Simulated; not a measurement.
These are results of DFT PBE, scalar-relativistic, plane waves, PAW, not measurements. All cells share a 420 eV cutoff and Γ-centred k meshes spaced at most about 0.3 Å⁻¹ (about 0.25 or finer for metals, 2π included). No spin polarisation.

Formation energies are uncorrected and refer to the elements' standard structures at the same level (O₂ as a molecule).

Temperature and zero-point effects are left out. Only the structures computed here compete, so a lower one can exist.

A search for MgZr₂O₃ gave 6 distinct relaxed structures. Coordination counts O atoms around Mg and Zr (those within 1.25 times the shortest such distance or 1.15 times the sum of covalent radii). Cells relaxed within their symmetry can be saddle points.

Problem. Which structure of MgZr₂O₃ came out lowest?

Solution. The one with Mg and Zr ordered on rock salt sites, space group P-3m1 (No. 164), reached from: NaFe2O3 type (P-3m1). It has a = 3.000 Å, c = 8.698 Å, 11.3 Å³/atom, no gap on the mesh. Mg is surrounded by 6 O at 2.10 Å, 6 Mg at 3.00 Å and 6 Zr at 3.29 Å; Zr is surrounded by 6 O at 2.33–2.36 Å, 6 Zr at 3.00 Å and 3 Mg at 3.29 Å; around O on a site of symmetry 3m lie 3 Mg at 2.10 Å and 3 Zr at 2.36 Å; O on a site of symmetry -3m has 6 Zr at 2.33 Å. Its energy over the elements is −2.43 eV/atom. Whether it is stable depends on the other phases of the system, which aren't compared here. An observed structure of this formula, if there is one, may be missing.

```yaml
crystal:
  lattice:
    - [2.99961, 0.00000, 0.00000]
    - [-1.49981, 2.59774, 0.00000]
    - [0.00000, 0.00000, 8.69754]
  atoms:
    - { symbol: Mg, position: [0.00000, 0.00000, 0.50000] }
    - { symbol: Zr, position: [0.33333, 0.66667, 0.17892] }
    - { symbol: Zr, position: [0.66667, 0.33333, 0.82108] }
    - { symbol: O, position: [0.33333, 0.66667, 0.63692] }
    - { symbol: O, position: [0.66667, 0.33333, 0.36307] }
    - { symbol: O, position: [0.00000, 0.00000, 0.00000] }
```

Problem. How much higher is the P-3m1 structure with 13.7 Å³/atom and coordination Mg 2, Zr 6 (reached from: random cell)?

Solution. 80 meV/atom. It has no gap on its mesh.

Problem. How much higher is the P-62m structure with 13.0 Å³/atom and coordination Mg 3, Zr 6 (reached from: a cell proposed by chemical analogy)?

Solution. 93 meV/atom. It has no gap on its mesh.

Some types were kept out of the candidates beforehand, so the set may lack a known form.
